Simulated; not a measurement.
Method: DFT PBE, scalar-relativistic, plane waves, PAW. All cells share a 420 eV cutoff and Γ-centred k meshes spaced about 0.3 Å⁻¹ or finer (0.25 for metals, 2π included). No spin polarisation.

These are static total energies at zero pressure.

Compare these two cells of RbBr, each relaxed at this level.

A.

```yaml
crystal:
  lattice:
    - [4.77789, 0.00000, 0.00000]
    - [-2.38894, 4.13777, 0.00000]
    - [0.00000, 0.00000, 4.36235]
  atoms:
    - { symbol: Rb, position: [0.00000, 0.00000, 0.50000] }
    - { symbol: Br, position: [0.66667, 0.33333, 0.00000] }
```

B.

```yaml
crystal:
  lattice:
    - [4.19547, 0.00000, 0.00000]
    - [0.00000, 4.19547, 0.00000]
    - [0.00000, 0.00000, 4.19547]
  atoms:
    - { symbol: Rb, position: [0.00000, 0.00000, 0.00000] }
    - { symbol: Br, position: [0.50000, 0.50000, 0.50000] }
```

Question: Which is lower in energy, and by how much?

Answer: A is lower, by 12 meV/atom. A has the tungsten carbide type, space group P-6m2 (No. 187), 43.1 Å³/atom and a gap of 3.95 eV on its mesh; B has the caesium chloride type, space group Pm-3m (No. 221), 36.9 Å³/atom and a gap of 3.92 eV. Counting Br atoms around Rb (those within 1.25 times the shortest such distance or 1.15 times the sum of covalent radii), A has Rb 6 and B has Rb 8. The lower one is the more open, so pressure narrows the difference. In A, around Rb lie 6 Br at 3.52 Å; Br has 6 Rb at 3.52 Å. In B, Rb has 8 Br at 3.63 Å and 6 Rb at 4.20 Å; Br is surrounded by 8 Rb at 3.63 Å and 6 Br at 4.20 Å. Both come from trial cells of a structure search, whose lowest cell (rock salt type, Fm-3m, 43.2 Å³/atom) lies 44 meV/atom below the lower of the two. The part of the Crystallography Open Database at hand lists RbBr in space group No. 225, which no cell shown has.

Kohn–Sham gaps at this level usually fall short of measured ones. With atoms moved at random, A came back. B had no clear such test and can be a saddle point. Some types were kept out of the candidates beforehand, so the set may lack a known form.

Timing: 3 of the runs behind this (PBE cell relaxation; inputs of 2 to 8 atoms) took 9.3 s to 14 min of wall time each, on one thread of Arm Neoverse N1. Launch command: `dft run input.yaml --threads 1 --pin off --max-ram 2560MiB --backend cpu --events-out ev --progress --plain --runs-dir out`. The hosts were shared, so the times are rough. The program was a development build.
